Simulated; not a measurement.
A 12-atom cell of HfSnO4 built on monoclinic HfO2, 12 atoms and 128 valence electrons in a cell of about 145 Å³, was run 8 times in a PAW code, each time on 1 × NVIDIA H100 80GB HBM3 with 2 threads of AMD EPYC 7R13 Processor (Zen 3), with other jobs on the host. The times are single readings and vary with the host's load.

| run | k mesh | irreducible k | cutoff (eV) | plane waves | bands | SCF iterations | wall time | peak host memory (GiB) |
| --- | --- | --- | --- | --- | --- | --- | --- | --- |
| relaxation, PBE | 6×6×6 | 112 | 420 | 2919 | 77 | 175 | ? | ? |
| relaxation, r2SCAN | 4×6×4 | 52 | 500 | 3697 | 77 | 44 | 32 s | 1.4 |
| bands, PBE | 6×6×4 | 60 | 420 | 2837 | 71 | 8 | 21 s | 1.4 |
| single point, r2SCAN | 6×6×4 | 60 | 500 | 3697 | 71 | 9 | 9.5 s | 1.3 |
| single point, HSE06 | 4×4×4 | 30 | 420 | 2837 | 71 | 18 | ? | ? |
| single point, PBE+SOC | 6×6×4 | 60 | 420 | 2837 | 142 | 12 | 25 s | 2.1 |
| field response, r2SCAN | 4×4×4 | 36 | 500 | 3697 | 77 | 16 | ? | ? |
| single point, PBE0 | 4×4×4 | 30 | 420 | 2837 | 71 | 17 | ? | ? |

Task: Estimate the missing times and memories.

Result:

| run | wall time | peak host memory (GiB) |
| --- | --- | --- |
| single point, HSE06 | 110 s | 4.3 |
| relaxation, PBE | 5.7 min | 1.3 |
| single point, PBE0 | 120 s | 4.2 |
| field response, r2SCAN | 2.1 min | 4.2 |

Only the levels marked +SOC include spin-orbit coupling.
